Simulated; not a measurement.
**BN: the crystal squeezed far**

The task here is to estimate one member of a computed series from the others.

Computed with an electronic-structure code (DFT r²SCAN, with the methods named in each step, unless a step's input says otherwise).

**The system as given**

It takes space group F-43m (No. 216, cubic). Conventional cell: a = 3.610 Å, b = 3.610 Å, c = 3.610 Å, α = 90.00°, β = 90.00°, γ = 90.00°. B (site symmetry -43m) is surrounded by 4 N at 1.56 Å. N (site symmetry -43m) has 4 B at 1.56 Å in its first shell of neighbours.

As a file:

```cif
data_structure
_symmetry_space_group_name_H-M 'P 1'
_symmetry_Int_Tables_number 1
_cell_length_a 2.5524
_cell_length_b 2.5524
_cell_length_c 2.5524
_cell_angle_alpha 60.000
_cell_angle_beta 60.000
_cell_angle_gamma 60.000
_cell_volume 11.76
loop_
_atom_site_label
_atom_site_type_symbol
_atom_site_fract_x
_atom_site_fract_y
_atom_site_fract_z
_atom_site_occupancy
B1 B 0.00000 0.00000 0.00000 1
N1 N 0.25000 0.25000 0.25000 1
```

Whether this phase is the stable one at these pressures isn't tested.

Atoms are numbered in the order of the input: B1, N2.

The first run:

Contents of input.yaml:

```yaml
crystal:
  lattice:
    - [0.0, 1.8048005125, 1.8048005125]
    - [1.8048005125, 0.0, 1.8048005125]
    - [1.8048005125, 1.8048005125, 0.0]
  atoms:
    - { symbol: B, position: [0.0, 0.0, 0.0] }
    - { symbol: "N", position: [0.25, 0.25, 0.25] }
kpoints:
  mp_grid: { grid: [15, 15, 15] }
  band_path:
    path:
      - [0.0, 0.0, 0.0]
      - [-0.5, -0.5, 0.0]
      - [-0.375, -0.375, 0.25]
      - [-0.375, 0.0, 0.375]
      - [0.0, 0.0, 0.0]
      - [0.0, 0.0, 0.5]
      - [-0.5, -0.25, 0.25]
      - [-0.5, -0.5, 0.0]
    npoints: 14
scf:
  occupations: { method: fermi_dirac, width: 0.08 }
hamiltonian:
  xc: r2scan
  pseudopotentials: { kind: all_electron, lapw: { basis_error: 0.001 } }
output:
  forces: true
  stress: true
  eigenvalues: true
  populations: true
  dos: { projected: true, de: 0.2, e_range: [-14, 8] }
```

On the command line:

```sh
$ dft run input.yaml --threads 1 --pin off --max-ram 2048MiB --backend cpu --events-out ev --progress --plain --runs-dir out
```

Among the steps run: The reference volume, LAPW; Volume scaled by 1, crystal datasets; Volume scaled by 0.94, LAPW; Volume scaled by 0.88, LAPW; Volume scaled by 0.8, LAPW; Volume scaled by 0.72, LAPW; Volume scaled by 0.72, crystal datasets; Volume scaled by 0.64, LAPW; Volume scaled by 0.55, LAPW; Volume scaled by 0.55, crystal datasets.

One of the session's tables, all rows but one given; the rest of the session is left out.

 The rows PAW, 0.55 and PAW (core large), 0.55 agree to the last digit and may rest on the same set-up.

```
          method  volume over the first  volume (Å³/atom)  pressure (GPa)  gap on the k mesh (eV)
            LAPW                      1             5.879            0.07                    5.05
            LAPW                   0.94             5.526           27.13                    5.14
            LAPW                   0.88             5.173           63.03                    5.22
            LAPW                    0.8             4.703          130.32                    5.33
            LAPW                   0.72             4.233          230.96                    5.44
            LAPW                   0.64             3.762          385.25                    5.55
            LAPW                   0.55             3.233          670.10                    5.69
             PAW                      1             5.879            0.04                    5.06
             PAW                   0.94             5.526           27.19                    5.14
             PAW                   0.88             5.173           63.18                    5.22
             PAW                    0.8             4.703          130.58                    5.33
             PAW                   0.72                 ?               ?                       ?
             PAW                   0.64             3.762          385.10                    5.55
             PAW                   0.55             3.233          668.20                    5.69
PAW (core large)                   0.55             3.233          668.20                    5.69
crystal datasets                      1             5.879            0.07                    5.05
crystal datasets                   0.72             4.233          230.95                    5.44
crystal datasets                   0.55             3.233          670.10                    5.69
```

Q: Estimate the row for PAW, 0.72 from the others.

**Answer.** volume (Å³/atom): 4.233; pressure (GPa): 231.22; gap on the k mesh (eV): 5.44.

To keep in mind: Warnings in the runs' records: crystal datasets made.

Cost: 19 timed runs behind this (inputs of 2 atoms) took 4.6 to 54 s of wall time each (median 28 s), on one thread of Intel Xeon at 2.5 GHz (Skylake/Cascade Lake). The hosts were shared, and the program was a development build.
